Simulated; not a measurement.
**One structure, 3 elements: Li2Sc, Na2Sc, K2Sc**

Plane-wave DFT with scalar-relativistic PAW potentials, cutoff 420 eV, Γ-centred meshes chosen by cell and gap, Gaussian smearing with energies taken to zero width. Every cell was relaxed (cell and atoms) in a run of its own, within the symmetry of its start. Functional: PBE.

All members share space group P6/mmm and the same sites; only the element on one set of sites changes (Li, Na, K). Members needn't be the stable form of their composition. Energies over the elements, where given, are against the elements' standard states in the same functional (H₂, N₂, O₂ and halogens uncorrected, Hg as a solid). The first member:

Space group P6/mmm (No. 191). a = 4.928 Å, b = 4.928 Å, c = 3.034 Å, α = 90.00°, β = 90.00°, γ = 120.00°
```tsv
atom	site	symmetry	x	y	z
Li	2d	-6m2	0.3333	0.6667	0.5000
Sc	1a	6/mmm	0.0000	0.0000	0.0000
```

How do size, gap and binding change down the group?

| compound | V (Å³/atom) | a (Å) | c (Å) | energy over elements (eV/atom) |
| --- | --- | --- | --- | --- |
| Li2Sc | 21.26 | 4.928 | 3.034 | 0.215 |
| Na2Sc | 30.47 | 5.720 | 3.227 | 0.417 |
| K2Sc | 46.28 | 6.699 | 3.573 | 0.667 |

Over the series the volume grows at each step down the group; all are metallic on the mesh; none is bound against its elements in this structure, and Li comes closest.

Timing: 7 timed runs behind this took 2.2 to 91 s of wall time each (median 8.8 s), on one thread of Arm Neoverse V1 or Arm Neoverse V2 (where recorded). Launch command of the longest: `dft run input.yaml --threads 1 --pin off --max-ram 2560MiB --backend cpu --events-out ev --progress --plain --runs-dir out`. Some hosts were shared, so the times are rough. The program was a development build.
